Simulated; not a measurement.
## Structures of Ba3Cd: which is lowest?

Plane-wave DFT with scalar-relativistic PAW potentials, cutoff 420 eV, Γ-centred meshes chosen by cell and gap, Gaussian smearing with energies taken to zero width. Every cell was relaxed (cell and atoms) in a run of its own, within the symmetry of its start. Functional: PBE.

Relaxed structures (starts from databases or built by putting these elements on another compound's sites):
A. Pm-3m, 4 atoms in the computed cell, a = 5.745 Å; sites (symmetry × multiplicity) Ba 4/mm.m × 3, Cd m-3m × 1; start: built
B. Pm-3n, 8 atoms in the computed cell, a = 7.243 Å; sites (symmetry × multiplicity) Ba -4m.2 × 6, Cd m-3. × 2; start: built

Task: Rank them by energy. Could pressure change the order?

Result:
```csv
structure,group,E − E(lowest) (meV/atom),V (Å³/atom),gap on mesh (eV)
A,Pm-3m,0.0,47.39,0.00
B,Pm-3n,29.0,47.51,0.00
```

A is lowest, 29 meV/atom under B. The two lowest differ in volume by under 3 %, too little for a first-order estimate of what pressure does to that pair (other pairs aren't weighed here); with rigid cells even 3 % in favour of the higher one would need about 3 GPa. Other structures may lie lower than all of these, and vibrations aren't counted.

Spin-orbit coupling is left out, which matters for the bands of heavy elements.

Of two timed runs behind this (PBE cell relaxation; inputs of 4 to 8 atoms), the shorter took 53 s of wall time and the longer 2.4 min, on one thread of Arm Neoverse V1. Launch command: `dft run input.yaml --threads 1 --pin off --max-ram 2560MiB --backend cpu --events-out ev --progress --plain --runs-dir out`. The hosts were shared, and the program was a development build.
